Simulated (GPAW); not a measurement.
The system is Hf.

```
Hf
1.0
     2.91381    0.00000    0.00000
     0.00000    2.91381    0.00000
     0.00000    0.00000    2.91381
Hf
1
Direct
  0.50000 0.50000 0.50000
```

The cell was built by a generator and needn't be a form met in nature.

```yaml
Program: GPAW 26.7.0
Task: relaxation of cell and atoms
Functional: revPBE
Potentials_or_basis: the program's PAW data sets (release 1.2.1) made for this functional
Cutoff: 600 eV
Basis: pw
k_mesh: 9 × 9 × 9
Occupations: fermi-dirac, width 0.05 eV
Spin: no spin polarisation
```

At the start: pressure 2.3 GPa; volume 24.74 Å³/atom.

Q: How do energy, volume and symmetry change on relaxing?

A: Over 3 steps the energy falls by 5.4 meV/atom and the volume is 25.49 Å³/atom (+3.0 %); space group Pm-3m (No. 221, to 0.05 Å).

The path:
```tsv
step	energy change (eV)	largest force (eV/Å)	pressure (GPa)	volume (Å³)
1	0.0000	0.0000	2.30	24.74
2	-0.0041	0.0000	1.10	25.12
3	-0.0054	0.0000	0.01	25.49
```

Final structure:
```cif
data_structure
_symmetry_space_group_name_H-M 'P 1'
_symmetry_Int_Tables_number 1
_cell_length_a 2.9428
_cell_length_b 2.9428
_cell_length_c 2.9428
_cell_angle_alpha 90.000
_cell_angle_beta 90.000
_cell_angle_gamma 90.000
_cell_volume 25.49
loop_
_atom_site_label
_atom_site_type_symbol
_atom_site_fract_x
_atom_site_fract_y
_atom_site_fract_z
_atom_site_occupancy
Hf1 Hf 0.50000 0.50000 0.50000 1
```

Caveat: the real-space grid changes only in steps as the cell moves.

Time and hardware: the revPBE cell relaxation behind this needed 19 s (wall time) on one thread of Arm Neoverse V2. The host was shared with other jobs.
